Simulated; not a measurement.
# HfRe₃: from a trial structure to a relaxed crystal

Level of theory: DFT PBE, scalar-relativistic, plane waves, PAW. Cutoff 420 eV, Γ-centred k mesh, Gaussian smearing, no spin polarisation in the final step.

The start puts HfRe₃ on the A15 structure type (Pm-3n, No. 223), with Hf in place of Si, Re in place of Cr, at a guessed volume.

```
Hf Re
1.0
     5.06362    0.00000    0.00000
     0.00000    5.06362    0.00000
     0.00000    0.00000    5.06362
Hf Re
2 6
Cartesian
  0.0000 0.0000 0.0000
  2.5318 2.5318 2.5318
  0.0000 2.5318 1.2659
  0.0000 2.5318 3.7977
  1.2659 0.0000 2.5318
  3.7977 0.0000 2.5318
  2.5318 3.7977 0.0000
  2.5318 1.2659 0.0000
```

Cell and atoms relax at zero pressure; the relaxation can't lower the symmetry of the start. After a coarse first stage the cell is made exact in the group found at 0.06 Å.

Energies over the elements count from the elements' standard structures at the same level, with no empirical corrections.

(1) What does it relax into?

(2) What are its volume, energy, density and gap?

Results:

(1) It keeps Pm-3n (No. 223). The result has the A15 structure. Conventional cell: a = 5.099 Å. Hf has 12 Re at 2.85 Å; Re has 2 Re at 2.55 Å, 4 Hf at 2.85 Å and 8 Re at 3.12 Å.

```cif
data_structure
_symmetry_space_group_name_H-M 'Pm-3n'
_symmetry_Int_Tables_number 223
_cell_length_a 5.0991
_cell_length_b 5.0991
_cell_length_c 5.0991
_cell_angle_alpha 90.000
_cell_angle_beta 90.000
_cell_angle_gamma 90.000
_cell_volume 132.58
loop_
_atom_site_label
_atom_site_type_symbol
_atom_site_symmetry_multiplicity
_atom_site_Wyckoff_symbol
_atom_site_fract_x
_atom_site_fract_y
_atom_site_fract_z
_atom_site_occupancy
Hf1 Hf 2 a 0.00000 0.00000 0.00000 1
Re1 Re 6 c 0.00000 0.50000 0.25000 1
```

(2) The volume per atom is 16.57 Å³. The density is 18.46 g/cm³. The energy over the elements is 0.17 eV/atom and the gap on the 8×8×8 mesh is 0 eV (a metal).

The final run used a 8×8×8 mesh on its 8-atom cell and 0.10 eV smearing. The k mesh leaves about 4 meV/atom of noise in metals. Spin–orbit coupling is left out. A structure relaxed within its symmetry needn't be a true minimum.

Cost: 3 runs of about 2.6 core-minutes in all, on Arm Neoverse V2 (shared hosts).